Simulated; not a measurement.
**In2BiSb (ordering on zincblende): the band gap by level of theory**

All numbers come from a plane-wave code. The cell comes from a prototype generator: it can be a known phase or a hypothetical one. No magnetic order is allowed.

The cell is In2BiSb, ordered on the zincblende lattice (R3m) with 4 atoms a cell; cell and atoms were relaxed with r2SCAN. Around Sb lie 4 In at 2.85–2.87 Å; around Bi lie 4 In at 2.90–2.92 Å; around In lie 3 Sb at 2.87 Å and 1 Bi at 2.92 Å; around In lie 1 Sb at 2.85 Å and 3 Bi at 2.90 Å.

Space group R3m:H (No. 160). a = 4.709 Å, b = 4.709 Å, c = 23.046 Å, α = 90.00°, β = 90.00°, γ = 120.00°
```
atom  site  symmetry       x       y       z
  Sb    3a        3m  0.0000  0.0000  0.0003
  Bi    3a        3m  0.3333  0.6667  0.1664
  In    3a        3m  0.3333  0.6667  0.0398
  In    3a        3m  0.6667  0.3333  0.2102
```

Relaxed lattice by functional, symmetry kept:
```json
{"functional": "PBE", "k mesh": "6×6×6", "a (Å)": "4.774", "c (Å)": "23.325", "volume (Å³/atom)": "38.36"}
{"functional": "r2SCAN", "k mesh": "6×6×6", "a (Å)": "4.709", "c (Å)": "23.046", "volume (Å³/atom)": "36.88"}
```

Gaps on the r2SCAN cell, each the least over its mesh and the special points:
```csv
level,k mesh,gap (eV),kind,edges,least direct gap (eV),rough cost
PBE,6×6×6,none (overlap 0.01),–,–,–,40 core-seconds
PBE+SOC,6×6×6,none (overlap 0.15),–,–,–,2.3 core-minutes
r2SCAN,6×6×6,0,–,–,–,40 core-seconds
```
All runs use a smearing of 0.02 eV.
Wave cutoffs: 420 eV, 500 eV (r2SCAN).
Costs come from shared machines and give only the order; PBE's includes the band path. The runs had 2 threads of Arm Neoverse V1, with other jobs on the host.

r2SCAN gives a gap of zero: filled and empty bands touch at Γ. With PBE+SOC the bands overlap by 0.15 eV (counted from 1, band 56 peaks at Γ–T (0.67 of the way from Γ) and band 57 bottoms out at F): no gap. With so small a gap spin-orbit coupling can invert the bands, which the size of the gap doesn't show: the edges may have crossed and parted again.

No level opens a gap, but no hybrid is among them, and semilocal functionals can close a real gap.

Only the levels marked +SOC include spin-orbit coupling.

Overlapping bands make a metal at that level, for which these meshes are coarse; small forces, stresses and energy differences are uncertain. A small overlap in a semilocal functional can be an artefact that a hybrid or GW lifts.
